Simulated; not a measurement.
## Rb3Sr: from a trial structure to a relaxed crystal

Level of theory: DFT PBE, scalar-relativistic, plane waves, PAW. Cutoff 420 eV, Γ-centred k mesh, Gaussian smearing, no spin polarisation in the final step.

The start puts Rb3Sr on the Na3As structure type (P6_3/mmc, No. 194), with Sr in place of As, Rb in place of Na, at a guessed volume.

```
Rb Sr
1.0
     7.07345    0.00000    0.00000
    -3.53672    6.12579    0.00000
     0.00000    0.00000   12.35749
Rb Sr
6 2
Cartesian
  0.0000 0.0000 3.0894
  0.0000 0.0000 9.2681
  0.0000 4.0839 7.2081
  3.5367 2.0419 1.0294
  0.0000 4.0839 11.3281
  3.5367 2.0419 5.1494
  0.0000 4.0839 3.0894
  3.5367 2.0419 9.2681
```

Cell and atoms relax at zero pressure; the relaxation can't lower the symmetry of the start.

Energies over the elements count from the elements' standard structures at the same level, with no empirical corrections.

Q: What does it relax into?

A: It keeps P6_3/mmc (No. 194). The result has the Na3As structure. Conventional cell: a = 7.707 Å, c = 13.771 Å. Rb on Wyckoff site b (2 atoms of the primitive cell) is coordinated by 3 Sr at 4.45 Å and 6 Rb at 5.01 Å; around Rb on Wyckoff site f (4 atoms of the primitive cell) lie 1 Sr at 4.57 Å, 1 Rb at 4.63 Å, 6 Rb at 4.99–5.01 Å and 3 Sr at 5.01 Å; around Sr lie 5 Rb at 4.45–4.57 Å and 6 Rb at 5.01 Å.

Space group P6_3/mmc (No. 194). a = 7.707 Å, b = 7.707 Å, c = 13.771 Å, α = 90.00°, β = 90.00°, γ = 120.00°
| atom | site | symmetry | x | y | z |
| --- | --- | --- | --- | --- | --- |
| Rb | 2b | -6m2 | 0.0000 | 0.0000 | 0.2500 |
| Rb | 4f | 3m. | 0.3333 | 0.6667 | 0.5820 |
| Sr | 2c | -6m2 | 0.3333 | 0.6667 | 0.2500 |

Q: What are its volume, energy, density and gap?

A: The volume per atom is 88.54 Å³ and the density is 1.61 g/cm³. The energy over the elements is 0.18 eV/atom and the gap on the 6×6×4 mesh is 0 eV (a metal).

The final run used a 6×6×4 mesh on its 8-atom cell and 0.10 eV smearing. The k mesh leaves about 4 meV/atom of noise in metals. Symmetry constrained the relaxation, so the result can be a saddle point.

Cost: 3 runs of about 3.9 core-minutes in all, on Arm Neoverse V2 (shared hosts).